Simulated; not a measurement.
# NiF3: a trial structure relaxed

Aim: relax a trial structure of NiF3 and see where it ends.

Program: an electronic-structure code. Level of theory: DFT PBE, scalar-relativistic, plane waves, PAW. These are calculated values, not measurements.

### Step 1. The structure to begin with

It takes space group I4/mmm (No. 139, tetragonal). The conventional cell has a = 4.658 Å, b = 4.658 Å, c = 4.912 Å, α = 90.00°, β = 90.00°, γ = 90.00°. Ni (site symmetry 4/mmm) is surrounded by 6 F at 2.33 to 2.46 Å. Around F (site symmetry 4/mmm) lie 4 F at 2.33 Å and 2 Ni at 2.46 Å. F (site symmetry mmm) is surrounded by 2 Ni at 2.33 Å and 2 F at 2.33 Å.

Structure file:

```
CELL_PARAMETERS angstrom
-2.32892 2.32892 2.45600
2.32892 -2.32892 2.45600
2.32892 2.32892 -2.45600
ATOMIC_POSITIONS crystal
Ni 0.50000 0.50000 0.00000
F 0.00000 0.00000 0.00000
F 0.50000 0.00000 0.50000
F 0.00000 0.50000 0.50000
```

The cell is invented: random cell by space group and Wyckoff sites (I4/mmm, No. 139). Its size is a rough estimate.

### Step 2. A first look at the guess

Contents of input.yaml:

```yaml
crystal:
  lattice:
    - [-2.32891985, 2.32891985, 2.45599822]
    - [2.32891985, -2.32891985, 2.45599822]
    - [2.32891985, 2.32891985, -2.45599822]
  atoms:
    - { symbol: Ni, position: [0.5, 0.5, 0.0], spin: 2.0 }
    - { symbol: F, position: [0.0, 0.0, 0.0] }
    - { symbol: F, position: [0.5, 0.0, 0.5] }
    - { symbol: F, position: [0.0, 0.5, 0.5] }
basis:
  ecutwfc: 420
kpoints:
  mp_grid: { grid: [6, 6, 6] }
hamiltonian:
  xc: pbe
scf:
  occupations: { method: gaussian, width: 0.1 }
  lower_state_search: "off"
output:
  forces: true
  stress: true
  eigenvalues: true
  populations: true
magnetization:
  spin_polarized: true
```

Run with:

```bash
$ dft run input.yaml --threads 1 --pin off --max-ram 2560MiB --backend cpu --events-out ev --progress --plain --runs-dir out
```

The log of the run, shortened:

```text
[...]
SCF converged after 23 iterations
an eigenvalue changed by more than its tolerance at an iteration that met the thresholds in force, so the SCF went on 2 times, its first undamped step at iteration 21: the last check found none over its tolerance
Magnetization: 3.0000 μB (21.0000 up, 18.0000 down)
Absolute magnetization: 3.0587 μB (∫|ρ↑−ρ↓|, with the PAW one-centre terms)
Spin contamination: 0.0041 ħ² per cell (⟨S²⟩ above its minimum at these occupations)
Per-site moments (μB) at R_I (Å): [(1.7121929165101686, 0.960679438125), (0.5138748494659129, 0.960679438125), (0.37673736386425105, 0.960679438125), (0.3767373638642505, 0.960679438125)]
Free energy (F): -8258.671875 eV
[...]
E sigma→0 (E₀):  -8258.665586 eV
Entropy (-TS):   -0.012578 eV (-3.145 meV/atom)
Fermi energy:    2.684206 eV
[...]
--- Forces (eV/Å), atoms counted from 1 ---
  atom   1  Ni     0.00000000     0.00000000     0.00000000
  atom   2  F     -0.00000000     0.00000000     0.00000000
  atom   3  F      0.00000000     0.00000000     0.00000000
  atom   4  F      0.00000000    -0.00000000    -0.00000000
[...]
--- Stress (GPa, compression-positive) ---
      -15.452659      -0.000000       0.000000
       -0.000000     -15.452659       0.000000
        0.000000      -0.000000      -7.392307
  P = ⅓ Tr σ = -12.7659 GPa (-127.659 kbar)
--- Band table (eV; the first three rows and the last of 60) ---
  k-point 0 ↑: bands = ["-102.0030", "-62.3780", "-62.3614", "-62.3614", "-19.2734", "-18.0649", "-18.0082", "-1.2254", "-1.2254", "-0.4707", "-0.4019", "-0.3880", "-0.3310", "-0.3310", "-0.3137", "0.4751", "0.4751", "0.4885", "1.8943", "1.8943", "2.1575", "4.7473", "15.1983", "15.8815", "15.8815"]
[...]
--- Löwdin populations: 4 sites ---
  site symbol       q [e]    m [muB]
     0     Ni     16.6392     1.7175
     1      F      7.3703     0.5146
     2      F      7.4489     0.3879
     3      F      7.4489     0.3879
  spilling = 0.002377 (of n_electrons = 39.000000)
```

Wall time 8.5 s (1 thread of AMD EPYC 7B13 (Zen 3), shared host); peak memory 0.41 GiB.

Per atom:

```
atom  moment in the atom's sphere (μB)  Löwdin electrons
 Ni1                              1.71             16.64
  F2                              0.51              7.37
  F3                              0.38              7.45
  F4                              0.38              7.45
```

From the probe: pressure -12.8 GPa, largest force 0.00 eV/Å, gap on this mesh none (metal). A guess like this is first relaxed loosely on the coarse mesh.

### Step 3. A loose first relaxation

input.yaml: that of step 2 with these lines changed.

```diff
@@ -26 +26,6 @@
   spin_polarized: true
+relax:
+  adjacent_minimum: "off"
+  f_tol: 0.04
+  max_steps: 70
+  cell: { stress_tol: 0.4 }
```

Run with:

```bash
$ dft run input.yaml --threads 1 --pin off --max-ram 2560MiB --backend cpu --events-out ev --progress --plain --runs-dir out
```

The log of the run:

```text
Warning: RAYON_NUM_THREADS=1 ignored (pool sized by the plan → 1); use --threads N
Engine: dft, x86_64-unknown-linux-gnu
Pseudopotentials: kind: paw
Pseudopotential: Ni, paw, valence charge 18, recommended cutoff 420 eV (normal), Ni.paw
Pseudopotential: F, paw, valence charge 7, recommended cutoff 420 eV (normal), F.paw
Functional definition: PBE
  parameter kappa = 0.804
  parameter beta = 0.06672455060314922
  exchange = pbe_x(kappa = kappa, mu = beta*pi^2/3)
  correlation = pbe_c(beta = beta)
Crystal: 4 atoms, lattice volume = 53.284 Å³
Basis set: ecut = 420 eV, 1017 PW (Γ), exchange–correlation on 60×60×60 points (8 copies of the dense FFT grid, shifted against one another)
Bands: 25, of which v1, the nominal top of the filled ones, is band 20 counted from 1 (19 counted from 0)
Symmetry: 16 space group operations
Space group: I4/mmm (ITA 139), of the structure as read, at distance tolerance 3.8e-5 Å
Magnetic group: BNS 139.531 (UNI 1191), of the structure as read, at distance tolerance 3.8e-5 Å
k-points: 30 of 216
Non-local potential: Ni, projectors of the file, l = 0: 3, l = 1: 2, l = 2: 3, l = 3: 1
Non-local potential: F, projectors of the file, l = 0: 2, l = 1: 2, l = 2: 1
PAW form: soft (Blöchl's): semilocal exchange-correlation on the pseudo side does not see the compensation charge
PAW one-centre angular grid: Ni, 590 points (default); XC on 64 Gauss nodes
PAW one-centre angular grid: F, 110 points (default); XC on 64 Gauss nodes
Initial density: superposition of atomic densities (chi_scale 0.1, normalization cell, long waves kept (reshape's long-wave potential 0.06 eV rms))
Starting moments: Σ|m| = 2 μB on 1 of 4 sites
Initial wavefunctions: pseudopotential atomic-orbital guess
Functional: x = pbe(κ = 0.804, μ = 0.2195149727645171), c = pbe(β = 0.06672455060314922)
SCF iter   1: F=—  HF=-8287.969330 eV  |F-HF|=—  |Δ(HF+E_count)|=         —  Δρ=3.75e-1 (↑1.60e-1 ↓3.75e-1)  dr2=1.23e2  dr2_m=7.85e0  M=0.024 μB ∫|m|=0.133 μB  β_m=0.30  ethr=3.10e-3  ⟨swp⟩=6.1  Hψ=6700  notcnv=0
preconditioner: auto → Kerker (q_TF=auto, 2.590 Å⁻¹)  [metal: Δε(μ)=0.048 eV  Ē_g=14.078 eV  σ=0.100 eV  W_gap=0.26  n_scr=14 (ndim 8)  ℏωp=28.3 eV  f_vac=0.032  D(μ)=5.72/eV (n_scr^D=78)]
spin=Collinear: Kerker preconditioning applied to the charge; magnetization (m = ρ↑ − ρ↓) channel mixes plain (no charge-response kernel on spin).
SCF iter   2: F=—  HF=-8261.326367 eV  |F-HF|=—  |Δ(HF+E_count)|=    2.66e1  Δρ=2.30e-1 (↑6.06e-2 ↓2.30e-1)  dr2=3.80e1  dr2_m=6.95e0  M=0.070 μB ∫|m|=0.156 μB  β_m=0.30  ethr=3.10e-3  ⟨swp⟩=3.9  Hψ=4569  notcnv=0  defer=56
Mixer restart at iter 2: flushing history
spin-set hold released at iteration 2 (the charge has settled, or the pull on large starting moments outlasts its swing): the magnetisation degrees of freedom join the quasi-Newton model from the next iteration; the mixer history was flushed
SCF iter   3: F=—  HF=-8261.531109 eV  |F-HF|=—  |Δ(HF+E_count)|=   2.05e-1  Δρ=2.38e-1 (↑9.79e-2 ↓2.38e-1)  dr2=3.08e1  dr2_m=4.56e0  M=3.000 μB ∫|m|=3.001 μB  β_m=0.23  ethr=3.10e-3  ⟨swp⟩=3.4  Hψ=3653  notcnv=0  defer=32
SCF iter   4: F=—  HF=-8258.370322 eV  |F-HF|=—  |Δ(HF+E_count)|=    3.16e0  Δρ=7.97e-2 (↑4.05e-2 ↓7.97e-2)  dr2=6.44e0  dr2_m=7.23e-1  M=1.310 μB ∫|m|=1.314 μB  β_m=0.30  ethr=3.10e-3  ⟨swp⟩=3.4  Hψ=3686  notcnv=0  defer=12
SCF iter   5: F=—  HF=-8258.540875 eV  |F-HF|=—  |Δ(HF+E_count)|=   1.71e-1  Δρ=1.21e-1 (↑6.04e-2 ↓1.21e-1)  dr2=7.78e0  dr2_m=1.52e0  M=2.708 μB ∫|m|=2.711 μB  β_m=0.29  ethr=3.10e-3  ⟨swp⟩=2.6  Hψ=3170  notcnv=0  defer=11
SCF iter   6: F=—  HF=-8258.626154 eV  |F-HF|=—  |Δ(HF+E_count)|=   8.53e-2  Δρ=1.38e-1 (↑5.25e-2 ↓1.38e-1)  dr2=1.01e1  dr2_m=2.14e0  M=2.998 μB ∫|m|=3.001 μB  β_m=0.64  ethr=3.10e-3  ⟨swp⟩=2.0  Hψ=2122  notcnv=0  defer=18
SCF iter   7: F=—  HF=-8258.425257 eV  |F-HF|=—  |Δ(HF+E_count)|=   2.01e-1  Δρ=4.25e-2 (↑3.44e-2 ↓4.25e-2)  dr2=8.27e-1  dr2_m=3.57e-1  M=2.900 μB ∫|m|=2.912 μB  β_m=0.60  ethr=3.10e-3  ⟨swp⟩=2.1  Hψ=2280  notcnv=0  defer=21
SCF iter   8: F=—  HF=-8258.576198 eV  |F-HF|=—  |Δ(HF+E_count)|=   1.51e-1  Δρ=4.84e-2 (↑1.92e-2 ↓4.84e-2)  dr2=7.39e-1  dr2_m=4.78e-1  M=2.988 μB ∫|m|=3.020 μB  β_m=0.68  ethr=2.12e-3  ⟨swp⟩=2.0  Hψ=2187  notcnv=0  defer=25
SCF iter   9: F=—  HF=-8258.649924 eV  |F-HF|=—  |Δ(HF+E_count)|=   7.37e-2  Δρ=2.91e-2 (↑4.00e-3 ↓2.91e-2)  dr2=3.30e-1  dr2_m=1.05e-1  M=3.000 μB ∫|m|=3.051 μB  β_m=0.81  ethr=1.90e-3  ⟨swp⟩=1.9  Hψ=1677  notcnv=0  defer=21
SCF iter  10: F=—  HF=-8258.672412 eV  |F-HF|=—  |Δ(HF+E_count)|=   2.25e-2  Δρ=2.33e-2 (↑5.51e-3 ↓2.33e-2)  dr2=2.71e-1  dr2_m=6.46e-2  M=3.000 μB ∫|m|=3.054 μB  β_m=0.91  ethr=8.45e-4  ⟨swp⟩=1.9  Hψ=1916  notcnv=0  defer=24
SCF iter  11: F=—  HF=-8258.664837 eV  |F-HF|=—  |Δ(HF+E_count)|=   7.57e-3  Δρ=1.24e-2 (↑1.24e-2 ↓1.02e-2)  dr2=7.33e-2  dr2_m=4.05e-2  M=3.000 μB ∫|m|=3.073 μB  β_m=0.89  ethr=6.94e-4  ⟨swp⟩=2.0  Hψ=1827  notcnv=0  defer=26
SCF iter  12: F=—  HF=-8258.670929 eV  |F-HF|=—  |Δ(HF+E_count)|=   6.09e-3  Δρ=9.50e-3 (↑4.38e-3 ↓9.50e-3)  dr2=5.31e-2  dr2_m=1.06e-2  M=3.000 μB ∫|m|=3.065 μB  β_m=0.95  ethr=1.88e-4  ⟨swp⟩=1.6  Hψ=2037  notcnv=0  defer=28
SCF iter  13: F=—  HF=-8258.669925 eV  |F-HF|=—  |Δ(HF+E_count)|=   1.00e-3  Δρ=3.80e-3 (↑1.31e-3 ↓3.80e-3)  dr2=2.14e-3  dr2_m=2.56e-3  M=3.000 μB ∫|m|=3.062 μB  β_m=0.83  ethr=1.36e-4  ⟨swp⟩=1.4  Hψ=1550  notcnv=0  defer=28
SCF iter  14: F=—  HF=-8258.671561 eV  |F-HF|=—  |Δ(HF+E_count)|=   1.64e-3  Δρ=1.42e-3 (↑3.99e-4 ↓1.42e-3)  dr2=4.25e-4  dr2_m=2.59e-4  M=3.000 μB ∫|m|=3.061 μB  β_m=0.92  ethr=5.48e-6  ⟨swp⟩=2.0  Hψ=2076  notcnv=0  defer=28
SCF iter  15: F=—  HF=-8258.671958 eV  |F-HF|=—  |Δ(HF+E_count)|=   3.97e-4  Δρ=1.33e-3 (↑1.52e-4 ↓1.33e-3)  dr2=9.14e-4  dr2_m=1.93e-4  M=3.000 μB ∫|m|=3.060 μB  β_m=0.90  ethr=1.09e-6  ⟨swp⟩=2.6  Hψ=2644  notcnv=0  defer=28
SCF iter  16: F=—  HF=-8258.671895 eV  |F-HF|=—  |Δ(HF+E_count)|=   6.28e-5  Δρ=2.48e-4 (↑1.04e-4 ↓2.48e-4)  dr2=3.14e-5  dr2_m=8.66e-6  M=3.000 μB ∫|m|=3.060 μB  β_m=0.74  ethr=1.09e-6  ⟨swp⟩=1.9  Hψ=1940  notcnv=0  defer=28
SCF iter  17: F=—  HF=-8258.671881 eV  |F-HF|=—  |Δ(HF+E_count)|=   1.42e-5  Δρ=3.52e-4 (↑5.14e-5 ↓3.52e-4)  dr2=6.30e-5  dr2_m=1.31e-5  M=3.000 μB ∫|m|=3.060 μB  β_m=0.74  ethr=8.05e-8  ⟨swp⟩=2.4  Hψ=2334  notcnv=0  defer=28
SCF iter  18: F=—  HF=-8258.671876 eV  |F-HF|=—  |Δ(HF+E_count)|=   5.04e-6  Δρ=1.25e-4 (↑1.88e-5 ↓1.25e-4)  dr2=9.94e-6  dr2_m=1.53e-6  M=3.000 μB ∫|m|=3.060 μB  β_m=0.74  ethr=8.05e-8  ⟨swp⟩=2.0  Hψ=1965  notcnv=0  defer=28
SCF iter  19: F=—  HF=-8258.671875 eV  |F-HF|=—  |Δ(HF+E_count)|=   7.20e-7  Δρ=4.86e-5 (↑9.11e-6 ↓4.86e-5)  dr2=9.39e-7  dr2_m=2.43e-7  M=3.000 μB ∫|m|=3.060 μB  β_m=0.85  ethr=2.55e-8  ⟨swp⟩=1.1  Hψ=1475  notcnv=0  defer=28
iter 20 did not close the SCF: its close was put off until two iterations running show no level that it waits for move by more than its bar (scf_convergence_deferred on its scf_iter line)
SCF iter  20: F=-8258.671875 eV  HF=-8258.671875 eV  |F-HF|=1.90e-8  |Δ(HF+E_count)|=   3.88e-8  Δρ=1.25e-5 (↑3.46e-6 ↓1.25e-5)  dr2=5.47e-8  dr2_m=2.03e-8  M=3.000 μB ∫|m|=3.060 μB  β_m=0.92  ethr=2.56e-10  ⟨swp⟩=4.8  Hψ=5867  notcnv=0
iter 21 did not close the SCF: its close was put off until two iterations running show no level that it waits for move by more than its bar (scf_convergence_deferred on its scf_iter line)
SCF iter  21: F=-8258.671875 eV  HF=-8258.671875 eV  |F-HF|=1.69e-8  |Δ(HF+E_count)|=   8.06e-9  Δρ=5.82e-6 (↑2.50e-6 ↓5.82e-6)  dr2=2.19e-8  dr2_m=3.48e-9  M=3.000 μB ∫|m|=3.060 μB  β_m=0.78  ethr=1.40e-10  ⟨swp⟩=2.0  Hψ=4434  notcnv=0
SCF iter  22: F=-8258.671875 eV  HF=-8258.671875 eV  |F-HF|=2.17e-9  |Δ(HF+E_count)|=   1.85e-9  Δρ=2.03e-6 (↑4.54e-7 ↓2.03e-6)  dr2=3.11e-9  dr2_m=3.96e-10  M=3.000 μB ∫|m|=3.060 μB  ethr=5.62e-11  ⟨swp⟩=2.0  Hψ=4362  notcnv=0
SCF 1 converged in 22 iterations: F = -8258.671875 eV  dr2 = 3.11e-9
relax step   1: F+E_penalty+E_count = -8258.67187526 eV  Δ(F+E_penalty+E_count) = +0.000e0 eV  max|allowed force component| = 2.840e-29 eV/Å  Δτ_max = 0.0000 Å  P = -12.765 GPa  Ω = 53.284 Å³  (22 SCF iters, dr2 threshold 1.00e-7 eV, accepted)
[... from here on, the SCF cycles and remarks between the steps are left out ...]
relax step   2: F+E_penalty+E_count = -8259.15442751 eV  Δ(F+E_penalty+E_count) = -4.826e-1 eV  max|allowed force component| = 2.820e-29 eV/Å  Δτ_max = 0.0000 Å  P = -6.707 GPa  Ω = 46.654 Å³  energy of the carried Pulay correction = +3.234e-2 eV  (15 SCF iters, dr2 threshold 4.00e-7 eV, accepted)
relax step   3: F+E_penalty+E_count = -8259.29480030 eV  Δ(F+E_penalty+E_count) = -1.404e-1 eV  max|allowed force component| = 1.862e-29 eV/Å  Δτ_max = 0.0000 Å  P = +3.042 GPa  Ω = 42.175 Å³  energy of the carried Pulay correction = +5.595e-2 eV  (11 SCF iters, dr2 threshold 4.00e-7 eV, accepted)
relax step   4: F+E_penalty+E_count = -8259.29799955 eV  Δ(F+E_penalty+E_count) = -3.199e-3 eV  max|allowed force component| = 9.861e-29 eV/Å  Δτ_max = 0.0000 Å  P = -0.475 GPa  Ω = 43.552 Å³  energy of the carried Pulay correction = +4.826e-2 eV  (8 SCF iters, dr2 threshold 4.00e-7 eV, accepted)
relax step   5: F+E_penalty+E_count = -8259.29963148 eV  Δ(F+E_penalty+E_count) = -1.632e-3 eV  max|allowed force component| = 4.023e-29 eV/Å  Δτ_max = 0.0000 Å  P = -0.001 GPa  Ω = 43.427 Å³  energy of the carried Pulay correction = +4.885e-2 eV  (7 SCF iters, dr2 threshold 4.00e-7 eV, accepted)
relax step   6: F+E_penalty+E_count = -8259.28340406 eV  Δ(F+E_penalty+E_count) = +1.623e-2 eV  max|allowed force component| = 3.787e-29 eV/Å  Δτ_max = 0.0000 Å  P = -0.780 GPa  Ω = 43.427 Å³  stress off target by 8.69e-1 GPa  SCF on the basis re-selected at this cell (its energy is not comparable with the rows above)  (8 SCF iters)
relax step   7: F+E_penalty+E_count = -8259.28620551 eV  Δ(F+E_penalty+E_count) = -2.801e-3 eV  max|allowed force component| = 1.148e-28 eV/Å  Δτ_max = 0.0000 Å  P = +0.010 GPa  Ω = 43.078 Å³  energy of the carried Pulay correction = +1.976e-3 eV  (7 SCF iters, dr2 threshold 4.00e-7 eV, accepted)
relax step   8: F+E_penalty+E_count = -8259.28414309 eV  Δ(F+E_penalty+E_count) = +2.062e-3 eV  max|allowed force component| = 1.152e-28 eV/Å  Δτ_max = 0.0000 Å  P = -0.064 GPa  Ω = 43.078 Å³  stress off target by 1.09e-1 GPa  SCF on the basis re-selected at this cell (its energy is not comparable with the rows above)  (6 SCF iters)
basis re-selected at this cell: Δ(F+E_penalty+E_count) = +2.062e-3 eV, ΔP = -0.074 GPa vs the last step (what re-selecting the basis moved, of the pressure what is left beyond the Pulay correction that the steps carried, after the strain that the cell walked since its last selection, with what the two solves' SCF thresholds leave and, on support functions, any second-order correction that the steps lacked; it is no measure of the basis error at this ecutwfc). This SCF's stress stands 1.09e-1 GPa from its target on what of the cell is left free (relax.cell.stress_tol is 4.00e-1 GPa) and its largest allowed force component is 1.15e-28 eV/Å (relax.f_tol is 4.00e-2 eV/Å): within both
SCF converged after 6 iterations
Magnetization: 3.0000 μB (21.0000 up, 18.0000 down)
Absolute magnetization: 3.0486 μB (∫|ρ↑−ρ↓|, with the PAW one-centre terms)
Spin contamination: 0.0037 ħ² per cell (⟨S²⟩ above its minimum at these occupations)
Per-site moments (μB) at R_I (Å): [(1.7153493804648423, 0.8741352940779783), (0.5554141236150915, 0.8741352940779781), (0.33417637588083343, 0.8741352940779781), (0.33417637588083365, 0.8741352940779781)]
Free energy (F): -8259.284143 eV
Harris-Foulkes:  -8259.284143 eV  (|F-HF|=2.07e-10)
Internal energy: -8259.283924 eV  (E = F + TS)
E sigma→0 (E₀):  -8259.284034 eV
Entropy (-TS):   -0.000219 eV (-0.055 meV/atom)
Fermi energy:    5.396765 eV
--- Per-component energies (eV) ---
  E_band       = -577.801990
  E_kinetic    = 884.564125
  E_local      = -5847.183267  (includes V_loc(G=0)·N_el)
  E_nonlocal   = 866.173560
  E_hartree    = 2326.534123
  E_xc         = -316.655636
  E_vxc        = -406.020489  (∫ρ·V_xc dr)
  E_paw        = -2234.351379  (= ΣΔE_a)
  E_vpaw       = -728.409352  (= ΣTr[D̂ρ^β])
  E_aug_tail   = 0.006499  (compensation charges beyond the density's cutoff)
  E_ewald      = -3938.371950
  E_smearing   = -0.000219  (= −TS)
  E_closure    = -0.000000  (closes the sum)
  Σ components = -8259.284143   (vs F -8259.284143, Δ=0.00e0)
--- Forces (eV/Å), atoms counted from 1 ---
  atom   1  Ni    -0.00000000     0.00000000     0.00000000
  atom   2  F      0.00000000     0.00000000    -0.00000000
  atom   3  F     -0.00000000     0.00000000     0.00000000
  atom   4  F      0.00000000     0.00000000    -0.00000000
  max |Σ_I F_I| component: 1.40e-28 eV/Å
--- Stress (GPa, compression-positive) ---
       -0.041635       0.000000       0.000000
        0.000000      -0.041635      -0.000000
        0.000000      -0.000000      -0.108962
  P = ⅓ Tr σ = -0.0641 GPa (-0.641 kbar)
--- Band table (eV; the first three rows and the last of 60) ---
  k-point 0 ↑: bands = ["-99.2415", "-59.6468", "-59.5827", "-59.5827", "-17.8217", "-15.9944", "-15.6075", "0.1018", "0.1018", "1.5066", "1.5066", "1.6844", "1.7990", "2.2629", "2.4975", "3.1587", "3.1587", "3.2010", "4.4088", "4.8892", "4.8892", "8.0988", "18.8319", "18.8319", "19.0857"]
  k-point 1 ↑: bands = ["-99.2415", "-59.6468", "-59.5828", "-59.5827", "-17.6727", "-16.0187", "-15.7564", "0.2791", "0.3947", "0.8518", "0.9290", "1.4492", "1.7479", "2.4603", "3.1799", "3.3109", "3.3173", "3.3617", "4.4613", "4.4807", "4.5740", "8.9848", "17.0084", "18.3565", "19.2177"]
  k-point 2 ↑: bands = ["-99.2415", "-59.6469", "-59.5830", "-59.5828", "-17.2667", "-16.1611", "-16.0666", "-0.0807", "0.2598", "0.8800", "1.0929", "1.3354", "1.6691", "2.5750", "3.0860", "3.1719", "3.6537", "3.7010", "4.0146", "4.3810", "4.5956", "10.8831", "15.8468", "16.0601", "19.2851"]
  k-point 29 ↓: bands = ["-97.0231", "-57.5061", "-57.4012", "-57.4012", "-16.5076", "-15.9988", "-14.5964", "0.0377", "0.0377", "0.2855", "2.5465", "2.5465", "3.3626", "4.3713", "4.3713", "4.4122", "4.7990", "5.5804", "5.7570", "6.1542", "6.1542", "11.0763", "16.1070", "17.9190", "17.9190"]
--- Relaxed structure (6 steps of the walk, 6 accepted, 2 SCFs on fresh bases) ---
  F+E_penalty+E_count = -8259.28414309 eV   max|allowed force component| = 1.152e-28 eV/Å   (the final SCF, on the basis selected at the relaxed cell)
  cell:  # Å, volume = 43.0784 Å³
    - [-2.1191158644314623, 2.1191158644314623, 2.3982254249916073]
    - [2.1191158644314623, -2.1191158644314623, 2.3982254249916073]
    - [2.1191158644314623, 2.1191158644314623, -2.3982254249916073]
  atoms:
    - { symbol: Ni, position: [0.5000000000000001, 0.5000000000000001, 3.324916969098343e-35] }
    - { symbol: F, position: [-1.8372463255844233e-36, -1.9866487740385412e-35, -2.1703734065969836e-35] }
    - { symbol: F, position: [0.5000000000000001, 1.006543986596077e-34, 0.5000000000000001] }
    - { symbol: F, position: [5.563973812776314e-35, 0.5000000000000001, 0.5000000000000001] }
--- Löwdin populations: 4 sites ---
  site symbol       q [e]    m [muB]
     0     Ni     16.6343     1.7403
     1      F      7.3391     0.5597
     2      F      7.4656     0.3525
     3      F      7.4656     0.3525
  spilling = 0.002446 (of n_electrons = 39.000000)
```

It took 30 s on 1 thread of AMD EPYC 7B13 (Zen 3), shared host; peak memory 0.42 GiB.

Step by step:

| step | E - E(step 1) (eV/cell) | largest force component (eV/Å) | pressure (GPa) | volume (Å³) |
| --- | --- | --- | --- | --- |
| 1 | 0.0000 | 0.0000 | -12.77 | 53.28 |
| 2 | -0.4826 | 0.0000 | -6.71 | 46.65 |
| 3 | -0.6229 | 0.0000 | 3.04 | 42.17 |
| 4 | -0.6261 | 0.0000 | -0.47 | 43.55 |
| 5 | -0.6278 | 0.0000 | 0.00 | 43.43 |
| 6 | -0.6115 | 0.0000 | -0.78 | 43.43 |
| 7 | -0.6143 | 0.0000 | 0.01 | 43.08 |
| 8 | -0.6123 | 0.0000 | -0.06 | 43.08 |

Step 1 is the start. Steps 6, 8 each repeat the geometry before them on a plane-wave basis chosen anew, so the energy can jump there without any move.

Lengths and angles in the start's conventional setting:

|  | before | after | change |
| --- | --- | --- | --- |
| a (Å) | 4.658 | 4.238 | -9.0 % |
| b (Å) | 4.658 | 4.238 | -9.0 % |
| c (Å) | 4.912 | 4.796 | -2.4 % |
| volume (Å³/atom) | 13.32 | 10.77 | -19.2 % |
| shortest distance (Å) | 2.329 | 2.119 | -9.0 % |
| space group (0.01 Å) | I4/mmm | I4/mmm | same |

Forces and stress were held to the start's 16 operations: a distortion of lower symmetry was not tested.

By site:

```csv
atom,moment in the atom's sphere (μB),Löwdin electrons
Ni1,1.72,16.63
F2,0.56,7.34
F3,0.33,7.47
F4,0.33,7.47
```

(Continued in part 2 of 2.)
